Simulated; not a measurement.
# MgGaPt, relaxation

input.yaml:

```yaml
crystal:
  lattice:
    - [4.2816444, 0.02302069, -0.07330737]
    - [-2.12088492, 3.77865025, -0.03318618]
    - [-0.09444596, -0.10389784, 5.80032334]
  atoms:
    - { symbol: Ga, position: [0.328328, 0.652291, 0.744566] }
    - { symbol: Ga, position: [0.650953, 0.336052, 0.245265] }
    - { symbol: Pt, position: [0.316355, 0.664832, 0.258621] }
    - { symbol: Pt, position: [0.657376, 0.315042, 0.750741] }
    - { symbol: Mg, position: [0.997199, 0.015537, 0.003325] }
    - { symbol: Mg, position: [0.01322, 0.014211, 0.510294] }
kpoints:
  mp_grid: { grid: [5, 5, 3], shift: [0.5, 0.0, 0.5] }
magnetization:
  spin_polarized: false
scf:
  occupations: { method: methfessel_paxton, width: 0.0212 }
  lower_state_search: "off"
hamiltonian:
  pseudopotentials: { kind: paw }
  xc: pbesol
basis:
  ecutwfc: 420
  fft_grid_basis: typed
relax:
  max_steps: 60
  f_tol: 0.03
output:
  forces: true
  stress: true
  eigenvalues: true
  bader: false
  populations: true
  elf: true
  write_potential: true
  volumetric_format: npy
  dos:
    e_range: [-12, 8]
    de: 0.05
    projected: { site_lists: { Ga: [Ga], Mg: [Mg], Pt: [Pt] } }
  write_density: true
checkpoint:
  read: saved_state
```

Launch command:

```bash
dft run input.yaml --threads 2 --pin off --max-ram 3584MiB --backend cpu --events-out ev --progress --plain --runs-dir out
```

Origin of the cell: a known structure type with other elements, at an estimated volume, so it need not be a known compound.

The saved state is a converged single point of the same cell.

Steps:

```csv
step,ΔF (meV/atom),max force component (eV/Å),SCF iterations,step was
1,0.0,0.430,5,accepted
2,-12.5,0.133,6,accepted
3,-13.1,0.029,5,accepted
4,-13.1,0.029,2,accepted
5,-13.1,0.015,5,accepted
6,-13.2,0.005,5,accepted
7,-13.2,0.005,4,accepted
8,-13.2,0.009,5,accepted
9,-13.2,0.011,5,accepted
```

The starting structure.

Space group P1 (No. 1); the run's cell has a = 4.282 Å, b = 4.333 Å, c = 5.802 Å, α = 90.88°, β = 91.92°, γ = 118.98°. Shortest distances: Ga–Pt 2.46 Å, Mg–Pt 2.73 Å, Ga–Mg 2.73 Å, Mg–Mg 2.86 Å.

The relaxed structure.

Space group P1 (No. 1); the run's cell has a = 4.282 Å, b = 4.333 Å, c = 5.802 Å, α = 90.88°, β = 91.92°, γ = 118.98°. Shortest distances: Ga–Pt 2.49 Å, Mg–Pt 2.79 Å, Ga–Mg 2.81 Å, Mg–Mg 2.90 Å.

```yaml
crystal:
  lattice:
    - [4.28164, 0.02302, -0.07331]
    - [-2.12088, 3.77865, -0.03319]
    - [-0.09445, -0.10390, 5.80032]
  atoms:
    - { symbol: Ga, position: [0.32262, 0.66508, 0.74720] }
    - { symbol: Ga, position: [0.66465, 0.33397, 0.24047] }
    - { symbol: Pt, position: [0.33225, 0.67248, 0.26091] }
    - { symbol: Pt, position: [0.65584, 0.32690, 0.75973] }
    - { symbol: Mg, position: [0.99370, 0.99811, 0.00231] }
    - { symbol: Mg, position: [0.99437, 0.00143, 0.50218] }
```

```yaml
Free_energy_lowered_by: 13.2 meV/atom
Final_pressure: 3.01 GPa
Relaxation_steps_listed: 9
Gap_on_the_mesh: none (metal)
```

Caveats: no moments, though an odd count or open d shells may carry them; no spin-orbit coupling, though heavy elements are present; the SCF threshold is looser than advised for a stress; the k mesh is coarse if the cell is a metal.

Time: 100 s on 2 threads of Intel(R) Xeon(R) Platinum 8259CL CPU @ 2.50GHz (Skylake/Cascade Lake), on a shared host, peak memory 0.51 GiB, from a saved density.
